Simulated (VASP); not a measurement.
Wanted: the native input for a VASP 6.6.1 run.

| Property | Result |
| --- | --- |
| Task | single point |
| Functional | r2SCAN |
| Potentials or basis | VASP PAW PBE potentials, release 64 (Ca_sv, S) |
| Cutoff | 520 eV |
| k mesh | 8 × 8 × 8 |
| Occupations | gaussian, width 0.01 eV |
| Spin | no spin polarisation |
| Dipole correction | no |
| Further INCAR settings | ALGO = Normal; EDIFF = 1e-07; NBANDS = 15 |

The system is CaS.

```
Ca S
1.0
     3.45913    0.00000    0.00000
     0.00000    3.45913    0.00000
     0.00000    0.00000    3.45913
Ca S
1 1
Direct
  0.00000 0.00000 0.00000
  0.50000 0.50000 0.50000
```

The cell was built by a generator and needn't be a form met in nature.

The cell isn't the ideal one: hydrostatic strain -0.5%.

One way to write it, as run:

POSCAR

```
CaS
1.0
    3.4591334014      0.0000000000      0.0000000000
    0.0000000000      3.4591334014      0.0000000000
    0.0000000000      0.0000000000      3.4591334014
Ca S
1 1
Direct
    0.0000000000      0.0000000000      0.0000000000
    0.5000000000      0.5000000000      0.5000000000
```

INCAR.step1

```
PREC = Accurate
ENCUT = 520
ISMEAR = 0
SIGMA = 0.01
LREAL = F
LASPH = T
NELM = 60
NBANDS = 15
GGA = PE
ALGO = Normal
EDIFF = 1E-4
LWAVE = T
LCHARG = F
```

INCAR.step2

```
PREC = Accurate
ENCUT = 520
EDIFF = 1E-7
ISMEAR = 0
SIGMA = 0.01
LREAL = F
LASPH = T
NELM = 60
ALGO = Normal
ISIF = 2
LWAVE = F
LCHARG = F
METAGGA = R2SCAN
LMIXTAU = T
NBANDS = 15
ISTART = 1
```

KPOINTS

```
Automatic mesh
0
Gamma
  8 8 8
```

Potentials or basis: VASP PAW PBE potentials, release 64 (Ca_sv, S).

Launch:

```bash
$ cat potpaw_PBE.64/Ca_sv/POTCAR potpaw_PBE.64/S/POTCAR > POTCAR
$ cp INCAR.step1 INCAR
$ mpirun -np 1 vasp_std > vasp.out
$ cp INCAR.step2 INCAR
$ mpirun -np 1 vasp_std > vasp.out
```

It gave:

* Pressure: 1.2 GPa
* Band gap on the k mesh: 1.78 eV, direct

Caveat: the PAW data sets were made with another functional, which shifts forces and pressure a little.

Run time: 46 s on 1 thread of AMD EPYC 9R45 96-Core Processor (Zen 5), with other jobs on the host, peak memory 0.14 GiB.
